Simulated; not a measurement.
Stackings of close-packed layers of CsH (capitals for Cs, lower case for the other element), each relaxed to a stress under 0.05 GPa; energies count from the stacking AcBaCb (Fm-3m).

The calculation used DFT PBE, scalar-relativistic, plane waves, PAW.

Plane waves to 420 eV, a k mesh through Γ of 9×9×3 on the computed 8-atom cell and Gaussian smearing (0.02 eV); no spin polarisation.

Start (AcBcAbCb):

```
CELL_PARAMETERS angstrom
4.54903 0.00000 0.00000
-2.27451 3.93957 0.00000
0.00000 0.00000 14.85706
ATOMIC_POSITIONS crystal
Cs 0.00000 0.00000 0.00000
H 0.66667 0.33333 0.12500
Cs 0.33333 0.66667 0.25000
H 0.66667 0.33333 0.37500
Cs 0.00000 0.00000 0.50000
H 0.33333 0.66667 0.62500
Cs 0.66667 0.33333 0.75000
H 0.33333 0.66667 0.87500
```

**Question.** Give the relaxed structure and its energy.

**Answer.** The free energy falls by 1 meV/atom.

| Property | Result |
| --- | --- |
| excess energy (meV/atom) | 5.3 |
| spacing of like layers (Å) | 3.780 |
| a (Å) | 4.479 |
| gap on the mesh (eV) | 2.26 |

Relaxed structure:
```
CELL_PARAMETERS angstrom
4.47888 0.00000 0.00000
-2.23944 3.87882 0.00000
0.00000 0.00000 15.11854
ATOMIC_POSITIONS crystal
Cs 0.00000 0.00000 0.00000
H 0.66667 0.33333 0.12460
Cs 0.33333 0.66667 0.25000
H 0.66667 0.33333 0.37540
Cs 0.00000 0.00000 0.50000
H 0.33333 0.66667 0.62460
Cs 0.66667 0.33333 0.75000
H 0.33333 0.66667 0.87540
```

Spin-orbit coupling is left out, which matters for the bands of heavy elements. An odd mesh misses points on the zone edge, so a gap read on it can be too wide.

The run took 52 s on 1 thread of Intel(R) Xeon(R) Platinum 8375C CPU @ 2.90GHz (Ice Lake), on a shared host, peak memory 0.56 GiB.